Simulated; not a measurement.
## NaYSe2, a known structure type with other elements, at an estimated volume

```
Y Na Se
1.0
     4.05431    0.00000    0.00000
    -2.02716    3.51114    0.00000
    -2.02716    1.17038    6.77936
Y Na Se
1 1 2
Cartesian
  0.0000 2.3408 3.3897
  0.0000 0.0000 0.0000
  -2.0272 3.5111 4.9340
  2.0272 1.1704 1.8453
```

The numbers come from plane-wave PAW DFT: r2SCANh, no spin polarisation, 500 eV, 6×6×6 Γ-centred k points, fermi-dirac occupations (width 0.1 eV). Nothing was relaxed.

Stress: The pressure is 4.1 GPa (compression positive), so with the atoms held at these fractions the cell would first expand.
Charges: Bader charges in e: Na +0.86, Y +1.98, Se -1.42. In the mean Y gives up most and Se takes most.
Contacts: Y–Se at 2.80 Å: least valence density 0.29 e/Å³ and ELF 0.25 there. Na–Se at 2.98 Å: least valence density 0.07 e/Å³ and ELF 0.03 there, a closed-shell (ionic or weak) contact. Both are smooth PAW fields, read partly inside the augmentation spheres.
Electronic structure: The gap is 2.80 eV, indirect (the least direct gap found is 3.86 eV).
Band edges: Within 0.7 eV of the edges, the states project mainly on Se p (95 %) below the gap and on Y d (79 %) above it.
Forces: The largest is on Se3 (and as large on other atoms): 0.57 eV/Å, components (0.00, 0.00, 0.57). It makes 123° with the line to a nearest neighbour, Y1 at 2.80 Å.

Origin: a known structure type with other elements, at an estimated volume, so it need not be a known compound. Caveats: the exchange threshold is loose for a stress; the SCF threshold is loose for a stress.

Cost: the run behind this (4 atoms in its input) took 7.5 min on 2 threads of Arm Neoverse V2, with a peak memory of 3.7 GiB. Command: `dft run input.yaml --threads 2 --pin off --max-ram 5120MiB --backend cpu --events-out ev --progress --plain --runs-dir out`. The host was shared with other jobs. The program was a development build.
